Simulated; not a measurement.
Crystal: CuF2.

```
CELL_PARAMETERS angstrom
2.59395 -1.59014 0.00000
2.59395 1.59014 0.00000
-0.00255 0.00000 3.65801
ATOMIC_POSITIONS crystal
Cu 0.00000 0.00000 0.00000
F 0.68790 0.68790 0.28890
F 0.31210 0.31210 0.71110
```

The cell comes from a database or a generator and needn't be the stable form of this composition.

Base run:

* Program: an electronic-structure code
* Functional: LDA
* Potentials or basis: built-in PAW
* Cutoff: 420 eV (not typed: the program's choice for these potentials)
* k mesh: 7 × 7 × 5
* Occupations: gaussian, width 0.05 eV
* Spin: no spin polarisation
* Hubbard terms: Cu d U = 7 eV

Its results: band gap on the k mesh none (metal or under the smearing width); pressure -3.5 GPa; largest force 1.532 eV/Å.

**Question.** The run is repeated on the same cell with these changes: spin from no spin polarisation to collinear spin, ferromagnetic start; hubbard terms from Cu d U = 7 eV to Cu d U = 3 eV. What comes out?

**Answer.** Band gap on the k mesh 0.39 eV, indirect (least direct gap 0.84 eV); pressure -4.6 GPa; net moment 1.00 μB per cell; site moments Cu +0.70; F +0.14 μB; largest force 1.851 eV/Å.

Several settings changed at once, so the effect can't be laid on one alone.

Caveats: the PAW data sets come from PBE, with cores solved anew for the run's functional, which leaves a small shift of forces and pressure; an odd number of electrons without spin polarisation forces a metal (some runs); a magnetic or distorted state may lie lower (some runs); U without spin polarisation on a metal has little footing (some runs); the magnetic or orbital state may not be the lowest (some runs); odd divisions of the mesh miss points on the zone boundary, where band edges often lie, so the gap on the mesh can be too wide (some runs); a cell with one magnetic atom can't hold antiferromagnetic order, which such compounds often take (some runs).

A k mesh can miss the band edges.

Of two timed runs behind this (LDA+U single point; inputs of 3 atoms), the shorter took 2.9 s of wall time and the longer 5 s, on 2 threads of AMD EPYC 7R43 (Zen 3). Launch command: `dft run input.yaml --threads 2 --pin off --max-ram 5632MiB --backend cpu --events-out ev --progress --plain --runs-dir out`. The hosts were shared, so the times are rough. The program was a development build.
